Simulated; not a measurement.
Theory: DFT PBE, scalar-relativistic, plane waves, PAW. Settings: cutoff 420 eV, Γ-centred meshes spaced at most about 0.3 Å⁻¹, and about 0.25 Å⁻¹ or finer for metals (2π included), Gaussian smearing. No spin polarisation.

All energies are static (0 K, no zero-point motion).

Two relaxed structures of B2Ru3:

1.

```
B Ru
1.0
     4.66985    0.00000    0.00000
     0.00000    4.66985    0.00000
     0.00000    0.00000    3.05434
B Ru
2 3
Direct
  0.50000 0.50000 0.24889
  0.50000 0.50000 0.75111
  0.00000 0.00000 0.00000
  0.00000 0.50000 0.00000
  0.50000 0.00000 0.00000
```

2.

```
B Ru
1.0
     2.91364    0.00000    0.00000
    -1.45682    2.52329    0.00000
     0.00000    0.00000    7.54138
B Ru
2 3
Direct
  0.66667 0.33333 0.81159
  0.33333 0.66667 0.18841
  0.66667 0.33333 0.35849
  0.33333 0.66667 0.64151
  0.00000 0.00000 0.00000
```

Question: Which is lower in energy, and by how much?

Answer: Cell 2 is lower, by 0.99 eV/atom. Cell 1 has space group P4/mmm (No. 123), 13.3 Å³/atom and no gap on its mesh; cell 2 has space group P-3m1 (No. 164), 11.1 Å³/atom and no gap. Counting B atoms around Ru (those within 1.25 times the shortest such distance or 1.15 times the sum of covalent radii, 1.27 where that leaves under three; a plus sign parts nearer from farther groups; the shortest distance is added where it exceeds 1.18 times the sum of covalent radii; a slash parts the counts of unlike sites), cell 1 has Ru 4/8+8 from 3.4 Å and cell 2 has Ru 3/6. Cell 1 holds B–B chains (shortest 1.52 Å); in cell 2 the shortest B–B distance is 2.91 Å. The denser one is the lower, and pressure would at first widen the difference. Both come from invented guesses. Shaken at random and relaxed again, cell 2 came back.

Cells without such a test can be saddle points.
